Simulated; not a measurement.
TiO2 in the fluorite structure, relaxed with r2SCAN, was run in a plane-wave code under altered settings. All numbers are computed, without spin polarisation but where a row says otherwise.

```
CELL_PARAMETERS angstrom
0.00000 2.39683 2.39683
2.39683 0.00000 2.39683
2.39683 2.39683 0.00000
ATOMIC_POSITIONS crystal
Ti 0.00000 0.00000 0.00000
O 0.25000 0.25000 0.25000
O 0.75000 0.75000 0.75000
```

The base run's other keys:
```yaml
kpoints:
  mp_grid: { grid: [4, 4, 4] }
hamiltonian:
  xc: hse06
scf:
  occupations: { method: fixed }
  n_extra_bands: 4
```

It takes 14 iterations with 537 plane waves at 420 eV and 8 k points, and leaves a mean stress of -3.96 GPa. The gap over this mesh is 2.631 eV.

Outcomes, with energy and stress as changes against the base:
```tsv
setting	outcome	ΔF (meV/atom)	Δ mean stress (GPa)	gap on the mesh (eV)	iterations
PBE hybrid, exx coeff 1.5, omega 0.1 1/Å	refused	–	–	–	–
PBE hybrid, exx coeff 0.05, omega 0.3 1/Å	converged	–	+7.9	1.376	14
hamiltonian.xc: lc_wpbe	converged	–	-3.5	7.732	20
scf.occupations: methfessel_paxton 0.2	converged	0.0	0.0	2.631	15
basis.ecutwfc: 300	converged, warned	+323	-0.4	2.504	17
```
A dash marks a value that wasn't obtained or can't be compared. Stress is positive in compression.

- PBE hybrid, exx coeff 1.5, omega 0.1 1/Å. The input is refused before any iteration. Error: invalid value for `hamiltonian.xc.exx.coeff`: must be finite and in (0, 1]; got 1.5
- PBE hybrid, exx coeff 0.05, omega 0.3 1/Å. That is 5 % exact exchange, screened with ω = 0.3 1/Å, against HSE06's 25 % screened at 0.208 1/Å. The mean stress moves by +7.9 GPa and the gap on the mesh by -1.255 eV (to 1.376). Totals of different functionals aren't comparable.
- hamiltonian.xc: lc_wpbe. The mean stress moves by -3.5 GPa and the gap on the mesh by +5.101 eV (to 7.732). It's another functional on the same cell, so totals aren't comparable.
- basis.ecutwfc: 300. 331 plane waves in place of 537. The free energy moves by +323 meV an atom, the mean stress by -0.4 GPa and the gap on the mesh by -0.127 eV (to 2.504). The basis is too small: these are errors of the cutoff. Warned: cutoff below recommended.

Within 1 meV an atom, 0.1 GPa and 0.005 eV of the base stay: scf.occupations: methfessel_paxton 0.2.

The program warns that its thresholds are loose for a hybrid's stress.

The meshes of the hybrids are coarse, so their gaps aren't converged to the digits shown.

Cost: 5 of the runs behind this (inputs of 3 atoms) took 4.4 to 7.9 s of wall time each (median 5.6 s), on 4 threads (processor not recorded). Of these: HSE06 single point, 5.8 s. Launch command: `dft run input.yaml --threads 4 --pin off --max-ram 3686MiB --backend cpu --events-out ev --progress --plain --runs-dir out`. The program was a development build.
